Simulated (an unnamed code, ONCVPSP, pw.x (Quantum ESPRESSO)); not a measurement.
# H: does the ONCV potential hold in the solid?

hydrogen, optimised norm-conserving Vanderbilt (ONCV), made with ONCVPSP 4.0.1.1 (patched build) (PBE, scalar-relativistic). Core none, reference 1s1. Waves: 1s: rc 1.05 bohr, ncon 3, nbas 7, qcut 5.9 1/bohr, 1 projector; p scattering state at 0.31 Ha: rc 0.80 bohr, ncon 4, nbas 7, qcut 11.9 1/bohr, 2 projectors, debl 2.2 Ha. Local part: polynomial inside 0.80 bohr (lpopt 4, dvloc0 0 Ha). Core correction: none.

Atomic tests: cutoffs needed: 14 Ha and 38 Ha (the cutoffs (Ha) at which the residual kinetic energy of the hardest occupied pseudo-wave falls to 1 and 0.1 mHa per electron); ghost test: no bound ghost flagged; no localised positive-energy state flagged.

Crystal test: fcc H in pw.x 7.5, no spin, 18³ k-points, Fermi–Dirac smearing 0.01 Ry, cutoffs 90/360 Ry. The lattice is a test structure that the element need not adopt, and mesh and smearing are coarse.

pw.x input:

```
&control
  calculation='scf', prefix='x', pseudo_dir='./', outdir='./tmp', tstress=.true., disk_io='none'
/
&system
  ibrav=0, nat=1, ntyp=1, ecutwfc=90, ecutrho=360, nbnd=7,
  occupations='smearing', smearing='fd', degauss=0.01
/
&electrons
  conv_thr=1e-09, mixing_beta=0.4, electron_maxstep=70
/
ATOMIC_SPECIES
H 1.0 H.UPF
CELL_PARAMETERS angstrom
  0.00000000 1.14152561 1.14152561
  1.14152561 0.00000000 1.14152561
  1.14152561 1.14152561 0.00000000
ATOMIC_POSITIONS crystal
H 0.0000 0.0000 0.0000
K_POINTS automatic
18 18 18 0 0 0
```

```bash
pw.x < H.scf.in > H.scf.out
```

Problem. How does the run end?

Solution. It converges; the pressure is -1.12 GPa against -0.20 GPa from all-electron LAPW.  The log shows:

```
Message from routine setup:
     using ibrav=0 with symmetry is DISCOURAGED, use correct ibrav instead
     lattice parameter (alat)  =       3.0507  a.u.
     unit-cell volume          =      20.0763 (a.u.)^3
     number of electrons       =         1.00
     number of Kohn-Sham states=            7
     kinetic-energy cutoff     =      90.0000  Ry
     charge density cutoff     =     360.0000  Ry
     scf convergence threshold =      1.0E-09
     Exchange-correlation= PBE
     number of k points=   195  Fermi-Dirac smearing, width (Ry)=  0.0100
     iteration #  1     ecut=    90.00 Ry     beta= 0.40
     total energy              =      -1.07605144 Ry
     estimated scf accuracy    <       0.00000438 Ry
     iteration #  2     ecut=    90.00 Ry     beta= 0.40
     total energy              =      -1.07605592 Ry
     estimated scf accuracy    <       0.00000167 Ry
     iteration #  3     ecut=    90.00 Ry     beta= 0.40
     the Fermi energy is     3.7804 ev
!    total energy              =      -1.07605605 Ry
     estimated scf accuracy    <          6.5E-11 Ry
     smearing contrib. (-TS)   =      -0.00045503 Ry
     The total energy is F=E-TS. E is the sum of the following terms:
     one-electron contribution =       0.63466118 Ry
     hartree contribution      =       0.01775174 Ry
     xc contribution           =      -0.66531132 Ry
     ewald contribution        =      -1.06270263 Ry
     convergence has been achieved in   3 iterations
          total   stress  (Ry/bohr**3)                   (kbar)     P=      -11.21
     Message from routine punch:
     Nothing written, as per user request (disk_io='none')
```

One of the runs behind this, made with ONCVPSP, took 2.2 s (wall time) on one thread of Intel Xeon Platinum 8259CL. Command: `oncvpsp.x < H.dat > H.out`. The machine was shared with other jobs.
